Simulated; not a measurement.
TiP:

```xyz
2
Lattice="2.1538 -1.9291 0.0000 2.1538 1.9291 0.0000 -1.9781 0.0000 4.2561" Properties=species:S:1:pos:R:3 pbc="T T T"
Ti    0.0000    0.0000    0.0000
P    -0.9891    0.0000    2.1281
```

The cell was built by a generator and needn't be a form met in nature.

| Property | Result |
| --- | --- |
| Program | unnamed code |
| Task | relaxation of cell and atoms |
| Functional | HF |
| Potentials or basis | built-in PAW |
| Cutoff | 420 eV (not typed: the program's choice for these potentials) |
| k mesh | 5 × 5 × 3 |
| Occupations | fermi-dirac, width 0.05 eV |
| Spin | no spin polarisation |

At the start: volume 17.68 Å³/atom.

Where does the relaxation end?

It ends after 25 steps and the volume is 18.09 Å³/atom (+2.3 %); space group R-3m (No. 166, to 0.05 Å).

Step by step:
```csv
step,energy change (eV),largest force (eV/Å),volume (Å³)
1,0.0000,0.0000,35.37
2,-0.4782,0.0000,35.01
3,-0.7628,0.0000,34.58
4,-0.9300,0.0000,33.85
5,-0.9986,0.0000,33.21
6,-1.1919,0.0000,33.35
7,-1.6207,0.0000,33.48
8,-1.7993,0.0000,33.87
9,-1.8680,0.0000,34.55
10,-1.8686,0.0000,34.61
11,-1.8692,0.0000,34.61
12,-1.8692,0.0000,34.71
13,-1.8692,0.0000,34.83
14,-1.8692,0.0000,34.82
15,-2.0762,0.0000,34.82
16,-2.2712,0.0000,34.53
17,-2.3774,0.0000,32.95
18,-2.4667,0.0000,34.46
19,-2.4922,0.0000,35.79
20,-2.4941,0.0000,36.02
21,-2.4942,0.0000,36.11
22,-2.4943,0.0000,36.11
23,-2.4994,0.0000,36.11
24,-2.4994,0.0000,36.17
25,-2.4995,0.0000,36.17
```

Final structure:
```
Ti P
1.0
     3.21480   -1.88052   -0.46083
     3.21480    1.88052   -0.46083
    -3.86314    0.00000    3.54527
Ti P
1 1
Direct
  0.00000 0.00000 0.00000
  0.00000 0.00000 0.50000
```

Caveat: the k mesh is coarse (spacing up to 0.49 Å⁻¹), so the values aren't converged, least of all with exact exchange; the plane-wave basis is chosen anew once the cell has moved, so the energies of steps on either side of that aren't comparable; the PAW data sets come from PBE, with cores solved anew for the run's functional, which leaves a small shift of forces and pressure.

Time and hardware: the HF cell relaxation behind this (2 atoms in its input) took 6 min of wall time on one NVIDIA H100 GPU, with 2 threads of AMD EPYC 7R13 (Zen 3). The host was shared with other jobs. The program was a development build.
